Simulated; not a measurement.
Input

```yaml
crystal:
  lattice:
    - [2.6311458928, 0.0, 0.0]
    - [-1.3155729464, 2.2786391842, 0.0]
    - [0.0, 0.0, 8.5090540484]
  atoms:
    - { symbol: Co, position: [0.0, 0.0, 0.0], spin: 1.703 }
    - { symbol: Co, position: [1.0, 1.0, 0.5], spin: 1.703 }
    - { symbol: Co, position: [0.3333333333, 0.6666666667, 0.25], spin: 1.72 }
    - { symbol: Co, position: [0.6666666667, 0.3333333333, 0.75], spin: 1.72 }
hamiltonian:
  xc: blyp
  pseudopotentials:
    kind: paw
    paw:
      Co: "pseudopotentials/Co.paw"
basis:
  ecutwfc: 420
  fft_grid_basis: typed
kpoints:
  mp_grid: { grid: [16, 16, 5], shift: [0, 0, 0] }
magnetization:
  spin_polarized: true
scf:
  occupations: { method: fermi_dirac, width: 0.05 }
  lower_state_search: "off"
output:
  stress: true
  write_density: true
  write_potential: true
  elf: true
  volumetric_format: npy
```

Terminal output

```
Engine: dft, aarch64-unknown-linux-gnu
Pseudopotentials: kind: paw
Pseudopotential: Co, paw, valence charge 17, recommended cutoff 420 eV (normal) 
Functional definition: BLYP
  parameter beta = 0.0042
  parameter a = 0.04918
  parameter b = 0.132
  parameter c = 0.2533
  parameter d = 0.349
  exchange = b88_x(beta = beta)
  correlation = lyp_c(a = a, b = b, c = c, d = d)
Crystal: 4 atoms, lattice volume = 51.015 Å³
Basis set: ecut = 420 eV, 1019 PW (Γ), exchange–correlation on 36×36×120 points (8 copies of the dense FFT grid, shifted against one another)
Bands: 45, of which v1, the nominal top of the filled ones, is band 34 counted from 1 (33 counted from 0)
Symmetry: 24 space group operations
Space group: P63/mmc (ITA 194), of the structure as read, at distance tolerance 3.7e-5 Å
Magnetic group: BNS 194.263 (UNI 1493), of the structure as read, at distance tolerance 3.7e-5 Å
k-points: 90 of 1280
Non-local potential: Co, projectors of the file, l = 0: 3, l = 1: 2, l = 2: 3, l = 3: 1
PAW form: soft (Blöchl's): semilocal exchange-correlation on the pseudo side does not see the compensation charge
PAW frozen core: Co, regenerated for the run's functional, and the local potential with it (the file was generated under x = pbe(κ = 0.804, μ = 0.2195149727645171), c = pbe(β = 0.06672455060314922))
PAW one-centre angular grid: Co, 590 points (default); XC on 64 Gauss nodes
Initial density: superposition of atomic densities (chi_scale 0.1, normalization cell)
Starting moments: Σ|m| = 6.846 μB on 4 of 4 sites
Initial wavefunctions: pseudopotential atomic-orbital guess
Functional: x = b88, c = lyp
iter 1 solved again at ethr=3.32e-4 eV; its pass at ethr=3.10e-3 eV (dr2=2.26e-1 eV) is discarded
SCF iter   1: F=—  HF=-20536.436747 eV  |F-HF|=—  |Δ(HF+E_count)|=         —  Δρ=4.64e-2 (↑4.64e-2 ↓3.16e-2)  dr2=2.25e-1  dr2_m=6.75e-1  M=6.600 μB ∫|m|=6.808 μB  β_m=1.00  ethr=3.32e-4  ⟨swp⟩=1.8  Hψ=35931  notcnv=0
spin=Collinear: Kerker preconditioning applied to the charge; magnetization (m = ρ↑ − ρ↓) channel mixes plain (no charge-response kernel on spin).
...
SCF iter  17: F=—  HF=-20536.730257 eV  |F-HF|=—  |Δ(HF+E_count)|=   8.96e-8  Δρ=3.08e-5 (↑7.06e-6 ↓3.08e-5)  dr2=6.80e-7  dr2_m=6.70e-8  M=6.902 μB ∫|m|=7.581 μB  β_m=0.76  ethr=6.11e-10  ⟨swp⟩=1.0  Hψ=7734  notcnv=0  defer=191
SCF iter  18: F=-20536.730257 eV  HF=-20536.730257 eV  |F-HF|=2.86e-9  |Δ(HF+E_count)|=   1.56e-8  Δρ=2.95e-6 (↑8.60e-7 ↓2.95e-6)  dr2=4.18e-9  dr2_m=9.80e-10  M=6.902 μB ∫|m|=7.581 μB  ethr=1.47e-10  ⟨swp⟩=9.5  Hψ=50824  notcnv=0
SCF 1 converged in 18 iterations: F = -20536.730257 eV  dr2 = 4.18e-9
SCF converged after 18 iterations
Magnetization: 6.9016 μB (37.4508 up, 30.5492 down)
Absolute magnetization: 7.5818 μB (∫|ρ↑−ρ↓|, with the PAW one-centre terms)
Spin contamination: 0.1356 ħ² per cell (⟨S²⟩ above its minimum at these occupations)
Per-site moments (μB) at R_I (Å): [(1.7946316468742354, 1.0782668693442174), (1.7946316468742352, 1.0782668693442174), (1.8094174530919918, 1.0782668693442174), (1.8094174530919918, 1.0782668693442174)]
Free energy (F): -20536.730257 eV
Harris-Foulkes:  -20536.730257 eV  (|F-HF|=2.86e-9)
Internal energy: -20536.693870 eV  (E = F + TS)
E sigma→0 (E₀):  -20536.712063 eV
Entropy (-TS):   -0.036387 eV (-9.097 meV/atom)
Fermi energy:    15.831581 eV
--- Per-component energies (eV) ---
  E_band       = -1156.301916
  E_kinetic    = 1800.662712
  E_local      = -12258.533604  (includes V_loc(G=0)·N_el)
  E_nonlocal   = 1817.863553
  E_hartree    = 5120.813438
  E_xc         = -623.743149
  E_vxc        = -801.753162  (∫ρ·V_xc dr)
  E_paw        = -6105.176758  (= ΣΔE_a)
  E_vpaw       = -1956.163378  (= ΣTr[D̂ρ^β])
  E_aug_tail   = 0.000224  (compensation charges beyond the density's cutoff)
  E_ewald      = -10288.608647
  E_core_change = 0.028361  (= ΣΔE_core)
  E_smearing   = -0.036387  (= −TS)
  E_closure    = 0.000000  (closes the sum)
  Σ components = -20536.730257   (vs F -20536.730257, Δ=0.00e0)
--- Stress (GPa, compression-positive) ---
      -15.974586       0.000000       0.000000
        0.000000     -15.974586       0.000000
        0.000000       0.000000     -15.880786
  P = ⅓ Tr σ = -15.9433 GPa (-159.433 kbar)
--- Band table (eV; the first three rows and the last of 180) ---
  k-point 0 ↑: bands = ["-80.0370", "-80.0314", "-80.0022", "-79.9966", "-43.4697", "-43.4090", "-43.3318", "-43.2995", "-43.2995", "-43.2868", "-43.2868", "-43.2842", "-43.2842", "-43.2716", "-43.2716", "-43.2702", "7.8019", "9.8118", "9.8330", "11.3149", "13.1213", "13.1489", "13.2373", "13.2373", "13.2654", "13.2654", "13.3537", "13.4829", "13.4829", "13.5346", "13.5346", "13.9559", "13.9559", "14.2241", "14.2241", "14.4896", "14.4896", "14.8088", "14.8088", "15.9184", "20.7799", "29.0465", "29.0527", "36.3712", "36.9727"]
  k-point 1 ↑: bands = ["-80.0366", "-80.0320", "-80.0016", "-79.9971", "-43.4656", "-43.4182", "-43.3224", "-43.2988", "-43.2988", "-43.2900", "-43.2900", "-43.2810", "-43.2810", "-43.2744", "-43.2722", "-43.2722", "7.8916", "9.1601", "10.4722", "11.2931", "13.1331", "13.2518", "13.2518", "13.2811", "13.2811", "13.3061", "13.3330", "13.4566", "13.4566", "13.5070", "13.5070", "13.9887", "13.9887", "14.1994", "14.1994", "14.5300", "14.5300", "14.7839", "14.7839", "15.4746", "21.4105", "26.8249", "31.3763", "36.4234", "36.8690"]
  k-point 2 ↑: bands = ["-80.0353", "-80.0336", "-80.0001", "-79.9984", "-43.4539", "-43.4366", "-43.3038", "-43.2968", "-43.2968", "-43.2938", "-43.2938", "-43.2863", "-43.2772", "-43.2772", "-43.2742", "-43.2742", "8.1575", "8.5884", "10.9544", "11.2009", "13.1993", "13.2761", "13.2890", "13.2890", "13.3103", "13.3103", "13.4160", "13.4160", "13.4463", "13.4463", "13.7840", "14.0619", "14.0619", "14.1393", "14.1393", "14.5876", "14.6204", "14.6204", "14.7153", "14.7153", "22.8826", "24.7454", "33.7581", "36.0504", "36.5713"]
  k-point 89 ↓: bands = ["-77.8190", "-77.8190", "-77.8088", "-77.8087", "-41.3059", "-41.3033", "-41.2941", "-41.2837", "-41.2665", "-41.2646", "-41.2541", "-41.2501", "-41.2115", "-41.2104", "-41.1970", "-41.1872", "13.4418", "13.4648", "13.5521", "13.5538", "13.7261", "13.7569", "13.8270", "13.8525", "14.4863", "14.5558", "14.5828", "14.6843", "15.6637", "15.6817", "16.1126", "16.1428", "16.5780", "16.6430", "16.7208", "16.7209", "19.9827", "20.2282", "21.3718", "21.4300", "21.7539", "22.0936", "23.7933", "24.2059", "25.4183"]
```

Run time: the BLYP equation of state behind this (4 atoms in its input) needed 25 s of wall time on 2 threads (processor not recorded). The program was a development build.
